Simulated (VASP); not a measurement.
# Na: screened Coulomb integrals in the open shell of a free atom (constrained RPA)

Na, atom in box, 1 atom in the cell. PBE, constrained RPA for the effective Coulomb interaction; PAW potentials Na_sv_GW (PBE set).

Empty bands asked for: 150; Cutoff of the response function (eV): 100.

## Input

INCAR.step1:
```
SYSTEM = Na
ALGO = Normal ; EDIFF = 1E-7
ENCUT = 420 ; GGA = PE
ISMEAR = -1 ; LASPH = .True.
LCHARG = .False. ; LWAVE = .True.
NELM = 150 ; PREC = Accurate
SIGMA = 0.1
```

INCAR.step2, as INCAR.step1 but for:
```
- ALGO = Normal
- NELM = 150
+ ALGO = Exact
+ LOPTICS = .True.
+ NBANDS = 154
+ NELM = 1
```

INCAR.step3:
```
SYSTEM = Na
ALGO = CRPA ; ENCUT = 420
ENCUTGW = 100 ; GGA = PE
ISMEAR = -1 ; LASPH = .True.
LCHARG = .False. ; LOCALIZED_BASIS = BLOCH
LWAVE = .False. ; NBANDS = 156
NCRPA_BANDS = 5 ; NTARGET_STATES = 5
PREC = Accurate ; PRECFOCK = Fast
SIGMA = 0.1
```

INCAR.step4, as INCAR.step3 but for:
```
- NCRPA_BANDS = 5
```

KPOINTS:
```
k-points
0
Gamma
  1 1 1
```

POSCAR:
```
Na
1.0
    7.5000000000      0.0000000000      0.0000000000
    0.0000000000      7.5000000000      0.0000000000
    0.0000000000      0.0000000000      7.5000000000
Na
1
Direct
    0.5000000000      0.5000000000      0.5000000000
```

Commands (each step's output is kept before the next begins):
```
cat potpaw_PBE.64/Na_sv_GW/POTCAR > POTCAR
cp INCAR.step1 INCAR
mpirun -np 4 vasp_std > vasp.out
cp INCAR.step2 INCAR
mpirun -np 4 vasp_std > vasp.out
cp INCAR.step3 INCAR
mpirun -np 4 vasp_std > vasp.out
rm WFULL*.tmp
cp INCAR.step4 INCAR
mpirun -np 4 vasp_std > vasp.out
```

## Result

- Screened Coulomb integral, mean over all pairs of the shell (eV): 5.57

Screened Coulomb integrals of the target levels:

| Screening | Number of target states | Screened Coulomb mean (eV) | Screened exchange between states (eV) | Bare exchange between states (eV) |
|---|---|---|---|---|
| partly filled shell | 1 | 5.57 | - | - |

Target levels:

| Band | Energy (eV) | Occupation |
|---|---|---|
| 5 | -2.78 | 0.50 |

Limits: the atom sits in a small periodic box, whose images bear on all the integrals, and no larger one was tried.

VASP 6.6.1 took 273 s on 4 cores (AMD EPYC 9R45 (Zen 5)), a shared host.
